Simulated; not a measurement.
input.yaml

```yaml
crystal:
  lattice:
    - [2.3597037699, 0.0, 0.0]
    - [0.0, 2.3597037699, 0.0]
    - [0.0, 0.0, 2.3597037699]
  atoms:
    - { symbol: Fe, position: [0.0, 0.0, 0.0], spin: 2.263 }
hamiltonian:
  xc: pbesol
  pseudopotentials:
    kind: paw
    paw:
      Fe: "pseudopotentials/Fe.paw"
basis:
  ecutwfc: 420
  fft_grid_basis: typed
kpoints:
  mp_grid: { grid: [15, 15, 15], shift: [0, 0, 0] }
magnetization:
  spin_polarized: true
scf:
  occupations: { method: fermi_dirac, width: 0.05 }
  lower_state_search: "off"
output:
  stress: true
  write_density: true
  write_potential: true
  elf: true
  volumetric_format: npy
```

Terminal output

```
Warning: the record states the generating functional pbe (its physics header spells it `PBE`), which answers neither for hamiltonian.xc's functional nor for the pbesol family's — results may be inconsistent (PPs are generated against a specific XC)
Engine: dft, aarch64-unknown-linux-gnu
Pseudopotentials: kind: paw
Pseudopotential: Fe, paw, valence charge 16, recommended cutoff 420 eV (normal) 
Functional definition: PBEsol
  exchange = pbesol_x
  correlation = pbesol_c
Crystal: 1 atoms, lattice volume = 13.139 Å³
Basis set: ecut = 420 eV, 251 PW (Γ)
Bands: 14, of which v1, the nominal top of the filled ones, is band 8 counted from 1 (7 counted from 0)
Symmetry: 48 space group operations
Space group: Pm-3m (ITA 221), of the structure as read, at distance tolerance 2.4e-5 Å
Magnetic group: BNS 221.92 (UNI 1594), of the structure as read, at distance tolerance 2.4e-5 Å
k-points: 120 of 3375
Non-local potential: Fe, projectors of the file, l = 0: 3, l = 1: 2, l = 2: 3, l = 3: 1
PAW form: soft (Blöchl's): semilocal exchange-correlation on the pseudo side does not see the compensation charge
PAW frozen core: Fe, regenerated for the run's functional, and the local potential with it (the file was generated under x = pbe(κ = 0.804, μ = 0.2195149727645171), c = pbe(β = 0.06672455060314922))
PAW one-centre angular grid: Fe, 590 points (default); XC on 64 Gauss nodes
Initial density: superposition of atomic densities (chi_scale 0.1, normalization cell)
Starting moments: Σ|m| = 2.263 μB on 1 of 1 site
Initial wavefunctions: pseudopotential atomic-orbital guess
Functional: x = pbesol(κ = 0.804, μ = 0.12345679012345678), c = pbesol(β = 0.046)
iter 1 solved again at ethr=3.79e-4 eV; its pass at ethr=3.10e-3 eV (dr2=6.07e-2 eV) is discarded
SCF iter   1: F=—  HF=-4447.799749 eV  |F-HF|=—  |Δ(HF+E_count)|=         —  Δρ=4.70e-2 (↑2.17e-2 ↓4.70e-2)  dr2=6.08e-2  dr2_m=1.22e-1  M=2.279 μB ∫|m|=2.288 μB  β_m=1.00  ethr=3.79e-4  ⟨swp⟩=1.0  Hψ=21658  notcnv=0
SCF iter   2: F=—  HF=-4447.860840 eV  |F-HF|=—  |Δ(HF+E_count)|=   6.11e-2  Δρ=2.06e-2 (↑9.11e-3 ↓2.06e-2)  dr2=2.73e-2  dr2_m=1.22e-2  M=2.308 μB ∫|m|=2.348 μB  β_m=1.00  ethr=3.79e-4  ⟨swp⟩=3.0  Hψ=6467  notcnv=0
SCF iter   3: F=—  HF=-4447.889380 eV  |F-HF|=—  |Δ(HF+E_count)|=   2.85e-2  Δρ=6.41e-3 (↑3.20e-3 ↓6.41e-3)  dr2=3.02e-3  dr2_m=1.41e-3  M=2.321 μB ∫|m|=2.372 μB  β_m=1.00  ethr=1.70e-4  ⟨swp⟩=2.3  Hψ=5619  notcnv=0  defer=2
SCF iter   4: F=—  HF=-4447.928606 eV  |F-HF|=—  |Δ(HF+E_count)|=   3.92e-2  Δρ=2.92e-3 (↑2.92e-3 ↓1.30e-3)  dr2=3.27e-4  dr2_m=3.59e-4  M=2.328 μB ∫|m|=2.383 μB  β_m=1.00  ethr=1.89e-5  ⟨swp⟩=2.0  Hψ=5758  notcnv=0  defer=2
SCF iter   5: F=—  HF=-4447.952879 eV  |F-HF|=—  |Δ(HF+E_count)|=   2.43e-2  Δρ=1.21e-3 (↑1.21e-3 ↓8.64e-4)  dr2=3.92e-5  dr2_m=1.10e-4  M=2.332 μB ∫|m|=2.390 μB  β_m=0.30  ethr=2.04e-6  ⟨swp⟩=2.0  Hψ=6044  notcnv=0  defer=2
Mixer restart at iter 5: flushing history
spin-set hold released at iteration 5 (site moments contracting): the magnetisation degrees of freedom join the quasi-Newton model from the next iteration; the mixer history was flushed
SCF iter   6: F=—  HF=-4447.967481 eV  |F-HF|=—  |Δ(HF+E_count)|=   1.46e-2  Δρ=1.33e-3 (↑1.25e-3 ↓1.33e-3)  dr2=1.59e-5  dr2_m=1.83e-4  M=2.334 μB ∫|m|=2.394 μB  β_m=0.65  ethr=2.45e-7  ⟨swp⟩=2.1  Hψ=5360  notcnv=0  defer=2
SCF iter   7: F=—  HF=-4447.982892 eV  |F-HF|=—  |Δ(HF+E_count)|=   1.54e-2  Δρ=1.76e-3 (↑1.76e-3 ↓7.05e-4)  dr2=1.85e-4  dr2_m=1.40e-4  M=2.341 μB ∫|m|=2.406 μB  β_m=0.78  ethr=9.91e-8  ⟨swp⟩=3.3  Hψ=7822  notcnv=0  defer=5
SCF iter   8: F=—  HF=-4447.983066 eV  |F-HF|=—  |Δ(HF+E_count)|=   1.75e-4  Δρ=1.52e-3 (↑1.41e-3 ↓1.52e-3)  dr2=7.19e-4  dr2_m=2.98e-6  M=2.340 μB ∫|m|=2.406 μB  β_m=0.59  ethr=9.91e-8  ⟨swp⟩=2.9  Hψ=6634  notcnv=0  defer=5
SCF iter   9: F=—  HF=-4447.982892 eV  |F-HF|=—  |Δ(HF+E_count)|=   1.74e-4  Δρ=1.93e-4 (↑1.93e-4 ↓6.84e-5)  dr2=1.38e-6  dr2_m=2.04e-6  M=2.341 μB ∫|m|=2.407 μB  β_m=0.78  ethr=9.91e-8  ⟨swp⟩=2.2  Hψ=5666  notcnv=0  defer=5
SCF iter  10: F=—  HF=-4447.982893 eV  |F-HF|=—  |Δ(HF+E_count)|=   5.01e-7  Δρ=4.04e-5 (↑4.04e-5 ↓2.54e-5)  dr2=5.81e-8  dr2_m=1.11e-7  M=2.342 μB ∫|m|=2.407 μB  β_m=0.89  ethr=6.25e-10  ⟨swp⟩=7.2  Hψ=21279  notcnv=0
SCF iter  11: F=-4447.982893 eV  HF=-4447.982893 eV  |F-HF|=4.75e-10  |Δ(HF+E_count)|=   5.99e-8  Δρ=4.24e-6 (↑2.62e-6 ↓4.24e-6)  dr2=4.35e-10  dr2_m=1.30e-9  M=2.342 μB ∫|m|=2.407 μB  ethr=3.63e-10  ⟨swp⟩=7.0  Hψ=16697  notcnv=0
SCF 1 converged in 11 iterations: F = -4447.982893 eV  dr2 = 4.35e-10
SCF converged after 11 iterations
Magnetization: 2.3417 μB (9.1708 up, 6.8292 down)
Absolute magnetization: 2.4074 μB (∫|ρ↑−ρ↓|, with the PAW one-centre terms)
Spin contamination: 0.0286 ħ² per cell (⟨S²⟩ above its minimum at these occupations)
Per-site moments (μB) at R_I (Å): [(2.311826251387073, 0.9733778050837499)]
Free energy (F): -4447.982893 eV
Harris-Foulkes:  -4447.982893 eV  (|F-HF|=4.75e-10)
Internal energy: -4447.976244 eV  (E = F + TS)
E sigma→0 (E₀):  -4447.979569 eV
Entropy (-TS):   -0.006649 eV (-6.649 meV/atom)
Fermi energy:    15.507808 eV
--- Per-component energies (eV) ---
  E_band       = -257.841821
  E_kinetic    = 350.559166
  E_local      = -2324.504849  (includes V_loc(G=0)·N_el)
  E_nonlocal   = 222.936226
  E_hartree    = 972.335436
  E_xc         = -115.961302
  E_vxc        = -149.898283  (∫ρ·V_xc dr)
  E_paw        = -1337.319778  (= ΣΔE_a)
  E_vpaw       = -301.606916  (= ΣTr[D̂ρ^β])
  E_aug_tail   = 0.000700  (compensation charges beyond the density's cutoff)
  E_ewald      = -2216.201045
  E_core_change = 0.179202  (= ΣΔE_core)
  E_smearing   = -0.006649  (= −TS)
  E_closure    = -0.000000  (closes the sum)
  Σ components = -4447.982893   (vs F -4447.982893, Δ=0.00e0)
--- Stress (GPa, compression-positive) ---
       -6.267236       0.000000       0.000000
        0.000000      -6.267236       0.000000
        0.000000       0.000000      -6.267236
  P = ⅓ Tr σ = -6.2672 GPa (-62.672 kbar)
--- Band table (eV; the first three rows and the last of 240) ---
  k-point 0 ↑: bands = ["-72.2911", "-38.2314", "-38.2314", "-38.2314", "7.5754", "11.5909", "11.5909", "15.0964", "15.0964", "15.0964", "34.1631", "34.1631", "34.1631", "38.0850"]
  k-point 1 ↑: bands = ["-72.2886", "-38.2503", "-38.2298", "-38.2298", "7.7070", "11.6121", "11.6626", "15.0363", "15.0363", "15.1012", "32.6391", "34.3447", "34.3447", "38.0788"]
  k-point 2 ↑: bands = ["-72.2816", "-38.3037", "-38.2253", "-38.2253", "8.0916", "11.6725", "11.8727", "14.8698", "14.8698", "15.1148", "30.0695", "34.8762", "34.8762", "38.0601"]
  k-point 119 ↓: bands = ["-69.4357", "-35.9498", "-35.9492", "-35.9492", "13.7378", "13.8069", "13.8069", "18.4404", "18.4404", "27.1206", "27.9443", "27.9511", "27.9511", "33.2580"]
```

The PBEsol equation of state behind this needed 3 s (wall time) on 2 threads (processor not recorded). The program was a development build.
